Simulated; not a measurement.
All numbers below come from DFT PBE, scalar-relativistic, plane waves, PAW. All cells share a 420 eV cutoff and Γ-centred k meshes spaced about 0.3 Å⁻¹ or finer (0.25 for metals, 2π included). No spin polarisation.

Temperature and zero-point effects are left out.

Two relaxed structures of LiBe4:

A.

```xyz
5
Lattice="-2.5082 2.5082 1.7541 2.5082 -2.5082 1.7541 2.5082 2.5082 -1.7541" Properties=species:S:1:pos:R:3 pbc="T T T"
Li    0.0000    0.0000    0.0000
Be    2.1041    0.9778    0.0000
Be    0.4041    1.5304    1.7541
Be    1.5304   -0.4041    1.7541
Be    0.9778    2.9123    0.0000
```

B.

```xyz
5
Lattice="-1.2507 1.2507 7.2225 1.2507 -1.2507 7.2225 1.2507 1.2507 -7.2225" Properties=species:S:1:pos:R:3 pbc="T T T"
Li    0.0000    0.0000    0.0000
Be    0.0000    0.0000    5.4805
Be    0.0000    0.0000   11.4671
Be    0.0000    0.0000    2.9778
Be    0.0000    0.0000    8.9645
```

Problem. Which form is favoured at zero pressure, and by what margin per atom?

Solution. B is lower, by 28 meV/atom. A has Li and Be ordered on fcc sites, space group I4/m (No. 87), 8.8 Å³/atom and no gap on its mesh; B has space group I4/mmm (No. 139), 9.0 Å³/atom and no gap. Counting all near atoms (those within 1.25 times the shortest distance at each site; a plus sign parts nearer from farther groups; a slash parts the counts of unlike sites), A has Li 12, Be 12 and B has Li 12+2, Be 4+9/8+5. Even the lower one lies +0.12 eV/atom against the reference forms of the elements (uncorrected), so neither is stable at this level. Both come from trial cells of a structure search, whose lowest cell (R-3m, 8.6 Å³/atom) lies 21 meV/atom below the lower of the two.

For metals, differences of a few meV/atom aren't resolved. Cells relaxed within their symmetry can be saddle points. Some types were kept out of the candidates beforehand, so the set may lack a known form.

Run times: 3 of the runs behind this (PBE cell relaxation; inputs of 5 atoms) needed 16 to 76 s of wall time each, on one thread of Arm Neoverse V1. Launch command: `dft run input.yaml --threads 1 --pin off --max-ram 2560MiB --backend cpu --events-out ev --progress --plain --runs-dir out`. The hosts were shared, so the times are rough. The program was a development build.
